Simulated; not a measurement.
The calculation used DFT PBE, scalar-relativistic, plane waves, PAW. Settings: cutoff 420 eV, Γ-centred meshes spaced at most about 0.3 Å⁻¹, and about 0.25 Å⁻¹ or finer for metals (2π included), Gaussian smearing. Spin is collinear.

Temperature and zero-point effects are left out.

Two relaxed structures of Al2Cr3N5:

A. (opposed moments near 2.3 μB on the magnetic atoms, averaged by element; signs in the order of the file 0 0 + − − 0 0 0 0 0)

```xyz
10
Lattice="-1.4693 2.0924 7.1816 1.4693 -2.0924 7.1816 1.4693 2.0924 -7.1816" Properties=species:S:1:pos:R:3 pbc="T T T"
Al    0.0000    0.0000    5.7477
Al    0.0000    0.0000    8.6156
Cr    0.0000    0.0000    0.0000
Cr    0.0000    0.0000   11.5542
Cr    0.0000    0.0000    2.8090
N     0.0000    2.0924    0.0000
N     0.0000    2.0924    5.7569
N     1.4693    0.0000    4.3519
N     0.0000    2.0924    2.8297
N     1.4693    0.0000    1.4247
```

B. (opposed moments near 2.1 μB on the magnetic atoms, averaged by element; signs in the order of the file 0 0 + + − 0 0 0 0 0)

```xyz
10
Lattice="-1.4549 1.4549 10.3198 1.4549 -1.4549 10.3198 1.4549 1.4549 -10.3198" Properties=species:S:1:pos:R:3 pbc="T T T"
Al    0.0000    0.0000   18.5686
Al    0.0000    0.0000    2.0693
Cr    0.0000    0.0000   10.3097
Cr    0.0000    0.0000   14.5553
Cr    0.0000    0.0000    6.1000
N     0.0000    0.0000   20.6342
N     0.0000    0.0000   12.3902
N     0.0000    0.0000    4.0687
N     0.0000    0.0000   16.5790
N     0.0000    0.0000    8.2433
```

Question: Which form is favoured at zero pressure, and by what margin per atom?

Answer: B is lower, by 17 meV/atom. A has Al and Cr ordered on rock salt sites, space group Immm (No. 71), 8.8 Å³/atom and a gap of 0.12 eV on its mesh; B has Al and Cr ordered on rock salt sites, space group I4mm (No. 107), 8.7 Å³/atom and no gap. In A, Al is surrounded by 6 N at 2.03–2.09 Å; Cr on a site of symmetry mmm is surrounded by 6 N at 2.05–2.09 Å; N on a site of symmetry mmm is surrounded by 4 Al at 2.05 Å and 2 Cr at 2.09 Å; 3 more sites not described. In B, Al on its first site is surrounded by 6 N at 1.99–2.07 Å; Cr on its first site is surrounded by 6 N at 2.06–2.08 Å; N on its first site is surrounded by 4 Cr at 2.06 Å and 2 Al at 2.07 Å; 7 more sites not described. Both come from invented guesses.

For metals, differences of a few meV/atom aren't resolved. Kohn–Sham gaps at this level usually fall short of measured ones. Another magnetic order may lie lower. Cells relaxed within their symmetry can be saddle points.
